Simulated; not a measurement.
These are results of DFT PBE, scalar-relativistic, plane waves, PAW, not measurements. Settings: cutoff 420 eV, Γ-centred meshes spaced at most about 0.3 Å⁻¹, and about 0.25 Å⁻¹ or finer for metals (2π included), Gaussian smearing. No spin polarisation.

Each guess is relaxed in cell and atoms at zero pressure, on a coarse mesh first where it starts far from rest and then on a converged one. The steps can't lower the symmetry of the start, but it can rise. Energies are static (0 K, no zero-point motion).

Two unrelaxed guesses for Nb2Si2O:

A.

```
Nb Si O
1.0
     4.44000    0.00000    0.00000
     0.00000    4.44000    0.00000
     0.00000    0.00000    5.91006
Nb Si O
2 2 1
Direct
  0.00000 0.50000 0.50000
  0.50000 0.00000 0.50000
  0.00000 0.00000 0.00000
  0.00000 0.00000 0.50000
  0.50000 0.50000 0.50000
```

B.

```
Nb Si O
1.0
     3.84817    0.00000    0.00000
    -1.92408    3.33261    0.00000
     0.00000    0.00000    6.04829
Nb Si O
2 2 1
Direct
  0.33333 0.66667 0.25850
  0.66667 0.33333 0.74150
  0.33333 0.66667 0.64380
  0.66667 0.33333 0.35620
  0.00000 0.00000 0.00000
```

Question: Do they relax into the same structure? If not, which is lower?

Answer: No. B ends lower, by 0.77 eV/atom. A: P4/mmm at 23.3 Å³/atom → P4/mmm at 19.3 Å³/atom; B: P-3m1 at 15.5 Å³/atom → P-3m1 at 14.4 Å³/atom. Counting Nb or Si atoms around O (for each partner element, those within 1.25 times its shortest distance or 1.15 times the sum of covalent radii, where it is the nearest in units of that sum or under 1.3), the end of A has O 4 and the end of B has O 6. The end of A holds Si–Si chains (shortest 2.25 Å); the end of B holds Si–Si nets (shortest 2.33 Å). End of A. Conventional cell: a = 4.629 Å, c = 4.499 Å. Nb has 2 O at 2.31 Å and 2 Si at 2.31 Å; Si on its first site is surrounded by 2 Si at 2.25 Å; around O lie 4 Nb at 2.31 Å; 1 more site not described. End of B. Conventional cell: a = 3.517 Å, c = 6.703 Å. Nb has 3 O at 2.28 Å, 3 Si at 2.68 Å, 3 Nb at 2.89 Å and 1 Si at 2.90 Å; around Si lie 3 Si at 2.33 Å, 3 Nb at 2.68 Å and 1 Nb at 2.90 Å; around O lie 6 Nb at 2.28 Å.

Cells without such a test can be saddle points. Shaken at random and relaxed again, the end of B falls into a cell with space group C2/m (No. 12), 7 meV/atom lower and the lowest form computed, so it is a saddle point or a shallow minimum. A magnetic state wasn't ruled out in cells without spin, among them P-3m1, P4/mmm. Some candidate types were left out of the draw beforehand, so a known form may be missing.
